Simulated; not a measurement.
# HfN/SiC/Mo: conductance against the thickness of the layer, part 3 of 8

Aim: the conductance of HfN/SiC/Mo junctions as the barrier thickens. The lower electrode is HfN rock salt(001), the upper one Mo bcc(001); the barrier is SiC zinc blende(001) (C and C faces). In the first transport cell, after relaxation, the nearest pair of electrode and barrier is Hf–C at 2.28 Å, at a slant, at the lower face and Mo–C at 2.13 Å, at a slant, at the upper one. All share a net of side 3.097 Å, which strains the lower electrode by -3.3 %, the upper one by -1.7 % and the barrier by +0.0 %, against typed lattice constants near PBE's. The first steps treat the bulk electrodes alone.

PBE DFT, plane waves, PAW files (the session's first sound run).

So far: Starting point; The strained electrode, 4 atoms, electrode HfN rock salt(001); The strained electrode, 2 atoms, electrode Mo bcc(001).

## (4) Relaxation

System of this step: HfN/SiC/Mo. The cell holds 21 atoms: 4 N, 4 Hf, 5 C, 4 Si and 4 Mo. Its edges and angles: a = 3.097 Å, b = 3.097 Å, c = 40.575 Å, α = 90.0°, β = 90.0°, γ = 90.0°. Vacuum lies along c.

The starting distances are typed guesses, too rough for a quantity that is exponential in distance. A short slab in vacuum serves: only the barrier and the layers next to it are taken over, and later cells can add or drop layers in the barrier's middle. The dipole correction removes the field that unlike faces would set up across the vacuum.

input.yaml

```yaml
crystal:
  lattice:
    - [3.097, 0.0, 0.0]
    - [0.0, 3.097, 0.0]
    - [0.0, 0.0, 40.5752766091]
  atoms:
    - { symbol: "N", position: [0.5, 0.5, 0.1971643983] }
    - { symbol: Hf, position: [0.0, 0.0, 0.1971643983] }
    - { symbol: "N", position: [0.0, 0.0, 0.2542820178] }
    - { symbol: Hf, position: [0.5, 0.5, 0.2542820178] }
    - { symbol: "N", position: [0.5, 0.5, 0.3113996373] }
    - { symbol: Hf, position: [0.0, 0.0, 0.3113996373] }
    - { symbol: "N", position: [0.0, 0.0, 0.3685172567] }
    - { symbol: Hf, position: [0.5, 0.5, 0.3685172567] }
    - { symbol: C, position: [0.25, 0.75, 0.4255474737] }
    - { symbol: Si, position: [0.25, 0.25, 0.4525351296] }
    - { symbol: C, position: [0.75, 0.25, 0.4795227855] }
    - { symbol: Si, position: [0.75, 0.75, 0.5065104415] }
    - { symbol: C, position: [0.25, 0.75, 0.5334980974] }
    - { symbol: Si, position: [0.25, 0.25, 0.5604857533] }
    - { symbol: C, position: [0.75, 0.25, 0.5874734093] }
    - { symbol: Si, position: [0.75, 0.75, 0.6144610652] }
    - { symbol: C, position: [0.25, 0.75, 0.6414487211] }
    - { symbol: Mo, position: [0.75, 0.75, 0.685013854] }
    - { symbol: Mo, position: [0.25, 0.25, 0.7242877699] }
    - { symbol: Mo, position: [0.75, 0.75, 0.7635616858] }
    - { symbol: Mo, position: [0.25, 0.25, 0.8028356017] }
kpoints:
  mp_grid: { grid: [8, 8, 1] }
scf:
  occupations: { method: fermi_dirac, width: 0.1 }
  max_iter: 150
hamiltonian:
  xc: pbe
efield:
  axis: 3
  dipole_correction: true
relax:
  f_tol: 0.04
  max_steps: 60
output:
  forces: true
```

On the command line:

```
dft run input.yaml --threads 4 --pin off --max-ram 12288MiB --backend cpu --events-out ev --progress --plain --runs-dir out
```

Numbers of over 12 decimals in the logs are rounded to 6 here.

Output:

```text
[...]
Crystal: 21 atoms, lattice volume = 389.174 Å³
Basis set: ecut = 420 eV, 7663 PW (Γ), exchange–correlation on 48×48×576 points (8 copies of the dense FFT grid, shifted against one another)
Bands: 130, of which v1, the nominal top of the filled ones, is band 108 counted from 1 (107 counted from 0)
Symmetry: 1 space group operations
[...]
k-points: 34 of 64 (time reversal used)
[...]
SCF iter   1: F=—  HF=-88050.782513 eV  |F-HF|=—  |Δ(HF+E_count)|=         —  Δρ=2.07e-2  dr2=1.66e2  ethr=1.77e-3  p=-0.098 e·Å  D=-4.57e-2 V/Å  ΔV_dip=1.86 eV  dr2_dipole=1.96e2  V_vac-E_F(+/−)=4.58/2.73 eV  ⟨swp⟩=7.7  Hψ=19522  notcnv=0  defer=11
efield: sawtooth ramp at fractional position 0.9500 (placed from the atoms, in the widest stretch of the axis that holds none; the zero of the levels goes with the place), width 0.1000; the density the first Hamiltonian is built on has a dipole p = -0.098 e·Å; the dipole correction subtracts the counter field D = -4.57e-2 V/Å, which shifts the + side's vacuum level by +1.86 eV against the − side's; the planar-averaged density in the ramp window peaks in size at 9.3e-5 e/Å³
[...]
SCF iter   2: F=—  HF=-88049.923785 eV  |F-HF|=—  |Δ(HF+E_count)|=   8.59e-1  Δρ=6.19e-3  dr2=1.53e0  ethr=1.77e-3  p=-0.031 e·Å  D=-1.43e-2 V/Å  ΔV_dip=0.58 eV  dr2_dipole=1.03e0  V_vac-E_F(+/−)=3.77/3.18 eV  ⟨swp⟩=2.9  Hψ=5981  notcnv=0  defer=67
[...]
SCF iter   7: F=-88049.872998 eV  HF=-88049.873010 eV  |F-HF|=1.27e-5  |Δ(HF+E_count)|=   2.06e-6  Δρ=2.90e-5  dr2=1.28e-5  ethr=1.85e-8  p=-0.048 e·Å  D=-2.25e-2 V/Å  ΔV_dip=0.91 eV  dr2_dipole=2.47e-6  V_vac-E_F(+/−)=4.01/3.09 eV  ⟨swp⟩=5.0  Hψ=17798  notcnv=0
WARN: efield: at this solve's end the planar-averaged density reaches 7.85e-5 e/Å³ inside the ramp window [0.9254, 0.0746] (bound 1e-5 e/Å³); the window's nearer edge stands 4.97 Å from this solve's nearest atom along the axis. Its work functions, free energy, forces, stress, dipole, levels and responses can be off, and this figure does not tell by how much. A short vacuum, a low `basis.ecutwfc` or `basis.ecutrho_ratio` and negative occupations (`scf.occupations.method`) can put density there. See the manual's quickstart, § The vacuum guard
SCF 1 converged in 7 iterations: F = -88049.872998 eV  dr2 = 1.28e-5
[...]
relax step   1: F+E_penalty+E_count = -88049.87299769 eV  Δ(F+E_penalty+E_count) = +0.000e0 eV  max|allowed force component| = 3.073e0 eV/Å  Δτ_max = 0.0000 Å  (7 SCF iters, dr2 threshold 4.00e-5 eV, accepted)
[...]
SCF iter   1: F=—  HF=-88051.525930 eV  |F-HF|=—  |Δ(HF+E_count)|=         —  Δρ=1.45e-2  dr2=1.61e0  ethr=7.40e-4  p=-0.048 e·Å  D=-2.25e-2 V/Å  ΔV_dip=0.91 eV  dr2_dipole=1.33e-3  V_vac-E_F(+/−)=4.01/3.09 eV  ⟨swp⟩=1.1  Hψ=16205  notcnv=0  defer=57
efield: sawtooth ramp at fractional position 0.9500 (handed on by an earlier solve), width 0.1000; the density the first Hamiltonian is built on has a dipole p = -0.048 e·Å; the dipole correction subtracts the counter field D = -2.25e-2 V/Å, which shifts the + side's vacuum level by +0.91 eV against the − side's; the planar-averaged density in the ramp window peaks in size at 7.5e-5 e/Å³
[...]
SCF iter   2: F=—  HF=-88051.464060 eV  |F-HF|=—  |Δ(HF+E_count)|=   6.19e-2  Δρ=1.04e-2  dr2=1.02e0  ethr=7.40e-4  p=-0.061 e·Å  D=-2.82e-2 V/Å  ΔV_dip=1.14 eV  dr2_dipole=3.78e-4  V_vac-E_F(+/−)=3.90/2.76 eV  ⟨swp⟩=3.2  Hψ=8376  notcnv=0  defer=58
[...]
SCF iter   7: F=-88051.346030 eV  HF=-88051.346067 eV  |F-HF|=3.70e-5  |Δ(HF+E_count)|=   4.01e-6  Δρ=5.34e-5  dr2=2.17e-5  ethr=4.63e-8  p=-0.068 e·Å  D=-3.18e-2 V/Å  ΔV_dip=1.29 eV  dr2_dipole=8.16e-6  V_vac-E_F(+/−)=3.92/2.62 eV  ⟨swp⟩=3.7  Hψ=18699  notcnv=0
[...]
SCF 2 converged in 7 iterations: F = -88051.346030 eV  dr2 = 2.17e-5
[...]
relax step   2: F+E_penalty+E_count = -88051.34603035 eV  Δ(F+E_penalty+E_count) = -1.473e0 eV  max|allowed force component| = 2.476e0 eV/Å  Δτ_max = 0.1947 Å  (7 SCF iters, dr2 threshold 1.00e-4 eV, accepted)
[...]
SCF iter   6: F=-88051.816038 eV  HF=-88051.816104 eV  |F-HF|=6.63e-5  |Δ(HF+E_count)|=   3.90e-6  Δρ=9.40e-5  dr2=8.51e-5  ethr=4.63e-8  p=-0.087 e·Å  D=-4.04e-2 V/Å  ΔV_dip=1.64 eV  dr2_dipole=3.77e-6  V_vac-E_F(+/−)=3.91/2.28 eV  ⟨swp⟩=3.1  Hψ=18426  notcnv=0
[...]
SCF 3 converged in 6 iterations: F = -88051.816038 eV  dr2 = 8.51e-5
[...]
relax step   3: F+E_penalty+E_count = -88051.81603780 eV  Δ(F+E_penalty+E_count) = -4.700e-1 eV  max|allowed force component| = 8.020e-1 eV/Å  Δτ_max = 0.1950 Å  (6 SCF iters, dr2 threshold 1.00e-4 eV, accepted)
[... from here on, the SCF cycles and remarks between the steps are left out ...]
relax step   4: F+E_penalty+E_count = -88052.00815877 eV  Δ(F+E_penalty+E_count) = -1.921e-1 eV  max|allowed force component| = 4.712e-1 eV/Å  Δτ_max = 0.1933 Å  (7 SCF iters, dr2 threshold 6.75e-5 eV, accepted)
relax step   5: F+E_penalty+E_count = -88052.13704916 eV  Δ(F+E_penalty+E_count) = -1.289e-1 eV  max|allowed force component| = 4.245e-1 eV/Å  Δτ_max = 0.1709 Å  (7 SCF iters, dr2 threshold 2.33e-5 eV, accepted)
relax step   6: F+E_penalty+E_count = -88052.24447988 eV  Δ(F+E_penalty+E_count) = -1.074e-1 eV  max|allowed force component| = 3.413e-1 eV/Å  Δτ_max = 0.1918 Å  (6 SCF iters, dr2 threshold 6.22e-5 eV, accepted)
relax step   7: F+E_penalty+E_count = -88052.32957618 eV  Δ(F+E_penalty+E_count) = -8.510e-2 eV  max|allowed force component| = 2.034e-1 eV/Å  Δτ_max = 0.1961 Å  (6 SCF iters, dr2 threshold 7.53e-5 eV, accepted)
relax step   8: F+E_penalty+E_count = -88052.38635749 eV  Δ(F+E_penalty+E_count) = -5.678e-2 eV  max|allowed force component| = 1.974e-1 eV/Å  Δτ_max = 0.1949 Å  (7 SCF iters, dr2 threshold 1.47e-5 eV, accepted)
relax step   9: F+E_penalty+E_count = -88052.41049004 eV  Δ(F+E_penalty+E_count) = -2.413e-2 eV  max|allowed force component| = 1.352e-1 eV/Å  Δτ_max = 0.1819 Å  (7 SCF iters, dr2 threshold 1.38e-5 eV, accepted)
relax step  10: F+E_penalty+E_count = -88052.39563926 eV  Δ(F+E_penalty+E_count) = +1.485e-2 eV  max|allowed force component| = 3.211e-1 eV/Å  Δτ_max = 0.0877 Å  (7 SCF iters, dr2 threshold 8.58e-6 eV, rejected (line search))
relax step  11: F+E_penalty+E_count = -88052.41615300 eV  Δ(F+E_penalty+E_count) = -5.663e-3 eV  max|allowed force component| = 2.116e-1 eV/Å  Δτ_max = 0.0404 Å  (9 SCF iters, accepted)
relax step  12: F+E_penalty+E_count = -88052.41833285 eV  Δ(F+E_penalty+E_count) = -2.180e-3 eV  max|allowed force component| = 6.528e-2 eV/Å  Δτ_max = 0.0186 Å  (5 SCF iters, dr2 threshold 2.10e-5 eV, accepted)
SCF iter   1: F=—  HF=-88052.418610 eV  |F-HF|=—  |Δ(HF+E_count)|=         —  Δρ=3.83e-4  dr2=9.04e-3  ethr=1.40e-5  p=-0.080 e·Å  D=-3.73e-2 V/Å  ΔV_dip=1.51 eV  dr2_dipole=6.81e-3  V_vac-E_F(+/−)=3.93/2.41 eV  ⟨swp⟩=2.0  Hψ=7422  notcnv=0  defer=115
[...]
SCF iter   6: F=-88052.418655 eV  HF=-88052.418655 eV  |F-HF|=2.44e-9  |Δ(HF+E_count)|=   3.12e-8  Δρ=3.53e-6  dr2=7.13e-8  ethr=4.63e-11  p=-0.081 e·Å  D=-3.75e-2 V/Å  ΔV_dip=1.52 eV  dr2_dipole=2.15e-8  V_vac-E_F(+/−)=3.93/2.41 eV  ⟨swp⟩=5.2  Hψ=18031  notcnv=0
SCF 13 converged in 6 iterations: F = -88052.418655 eV  dr2 = 7.13e-8
relax step  13: F+E_penalty+E_count = -88052.41865468 eV  Δ(F+E_penalty+E_count) = -3.218e-4 eV  max|allowed force component| = 2.887e-2 eV/Å  Δτ_max = 0.0058 Å  (6 SCF iters, accepted)
SCF converged after 6 iterations
Free energy (F): -88052.418655 eV
[...]
Internal energy: -88052.209453 eV  (E = F + TS)
E sigma→0 (E₀):  -88052.314054 eV
Entropy (-TS):   -0.209202 eV (-9.962 meV/atom)
Fermi energy:    10.016392 eV
Dipole field:    D = -0.037639 V/Å  (p = -0.080950 e·Å, saw-weighted, corrected)
Work function:   Φ+ = 3.9301 eV   Φ− = 2.4029 eV
Levels:          The Fermi level and band energies are counted from a zero that moves with the ramp; work functions are not
[...]
--- Forces (eV/Å), atoms counted from 1 ---
  atom   1  N     -0.00000658    -0.00007939    -0.01077577
  atom   2  Hf     0.00013414    -0.00014966     0.02886697
  atom   3  N      0.00022990    -0.00002205    -0.00950961
  atom   4  Hf     0.00002845    -0.00007732    -0.00770276
  atom   5  N     -0.00001474    -0.00004900     0.00617075
  atom   6  Hf     0.00007633    -0.00028173    -0.00525808
  atom   7  N     -0.00048543     0.00030510    -0.00014597
  atom   8  Hf     0.00057070    -0.00003386     0.00191894
  atom   9  C     -0.00013013    -0.00077654    -0.00731638
  atom  10  Si    -0.00000648     0.00066324     0.00495133
  atom  11  C     -0.00026926    -0.00014062    -0.00235540
  atom  12  Si     0.00028290     0.00042643     0.00069679
  atom  13  C     -0.00022050    -0.00016095     0.00003389
  atom  14  Si     0.00021523     0.00004990    -0.00001519
  atom  15  C     -0.00026277     0.00006369    -0.00054957
  atom  16  Si    -0.00027751     0.00001765    -0.00035307
  atom  17  C      0.00031565    -0.00011799     0.00159372
  atom  18  Mo    -0.00050346     0.00017668    -0.00139110
  atom  19  Mo     0.00027736    -0.00001451    -0.00393085
  atom  20  Mo     0.00033499     0.00007801    -0.01309722
  atom  21  Mo    -0.00028261     0.00012856     0.01819229
  max |Σ_I F_I| component: 2.37e-5 eV/Å
--- Relaxed structure (13 steps of the walk, 12 accepted, 0 SCFs on fresh bases) ---
  F+E_penalty+E_count = -88052.41865468 eV   max|allowed force component| = 2.887e-2 eV/Å
  atoms:
    - { symbol: N, position: [0.654586, 0.654960, 0.194812] }
    - { symbol: Hf, position: [0.154586, 0.154959, 0.201065] }
    - { symbol: N, position: [0.154594, 0.154941, 0.257009] }
    - { symbol: Hf, position: [0.654597, 0.654940, 0.254411] }
    - { symbol: N, position: [0.654630, 0.654914, 0.311867] }
    - { symbol: Hf, position: [0.154631, 0.154915, 0.315810] }
    - { symbol: N, position: [0.154695, 0.154835, 0.367507] }
    - { symbol: Hf, position: [0.654601, 0.654834, 0.384759] }
    - { symbol: C, position: [0.154861, 0.654795, 0.426113] }
    - { symbol: Si, position: [0.154826, 0.154776, 0.451850] }
    - { symbol: C, position: [0.654833, 0.154758, 0.479837] }
    - { symbol: Si, position: [0.654831, 0.654747, 0.506099] }
    - { symbol: C, position: [0.154841, 0.654743, 0.533687] }
    - { symbol: Si, position: [0.154848, 0.154737, 0.560080] }
    - { symbol: C, position: [0.654856, 0.154728, 0.587604] }
    - { symbol: Si, position: [0.654865, 0.654725, 0.614070] }
    - { symbol: C, position: [0.154864, 0.654681, 0.642544] }
    - { symbol: Mo, position: [0.654918, 0.654537, 0.678456] }
    - { symbol: Mo, position: [0.154835, 0.154504, 0.719357] }
    - { symbol: Mo, position: [0.654831, 0.654489, 0.758983] }
    - { symbol: Mo, position: [0.154872, 0.154482, 0.793989] }
```

Elapsed: 5.8 min, on 4 threads of Intel Xeon Platinum 8375C at 2.90GHz (Ice Lake), shared host; peak memory 2.1 GiB.

Step by step:

| step | energy less that of the first step (eV) | largest force component (eV/Å) |
| --- | --- | --- |
| 1 | 0.0000 | 3.0729 |
| 2 | -1.4730 | 2.4756 |
| 3 | -1.9430 | 0.8020 |
| 4 | -2.1352 | 0.4712 |
| 5 | -2.2641 | 0.4245 |
| 6 | -2.3715 | 0.3413 |
| 7 | -2.4566 | 0.2034 |
| 8 | -2.5134 | 0.1974 |
| 9 | -2.5375 | 0.1352 |
| 10 | -2.5226 | 0.3211 |
| 11 | -2.5432 | 0.2116 |
| 12 | -2.5453 | 0.0653 |
| 13 | -2.5457 | 0.0289 |

Relaxation step 10 was tried and not accepted.

The atoms that moved most (Å):

| atom | dx | dy | dz | length |
| --- | --- | --- | --- | --- |
| Hf8 | 0.479 | 0.480 | 0.659 | 0.945 |
| Hf6 | 0.479 | 0.480 | 0.179 | 0.701 |
| Hf2 | 0.479 | 0.480 | 0.158 | 0.696 |
| N3 | 0.479 | 0.480 | 0.111 | 0.687 |
| N1 | 0.479 | 0.480 | -0.095 | 0.685 |
| N7 | 0.479 | 0.480 | -0.041 | 0.679 |
| N5 | 0.479 | 0.480 | 0.019 | 0.678 |
| Hf4 | 0.479 | 0.480 | 0.005 | 0.678 |

This step gave:

* free energy: -88052.4187 eV
* Fermi energy: 10.02 eV

The largest force component on a free atom ends at 0.029 eV/Å. At one or more of this run's solves the program warned of density in the dipole ramp over its bound, where dipole, forces and levels can be off.

(Part 3 of 8 ends here.)

[Logs are printed without paths, hosts, clocks, repeated set-up lines and the standing remarks that a program may print on its own settings, such as how far it seeks lower states.]

[Hosts, paths, dates, database ids (printed as entryN), source tags and the programs' standing remarks are cut or masked in the printed files.]
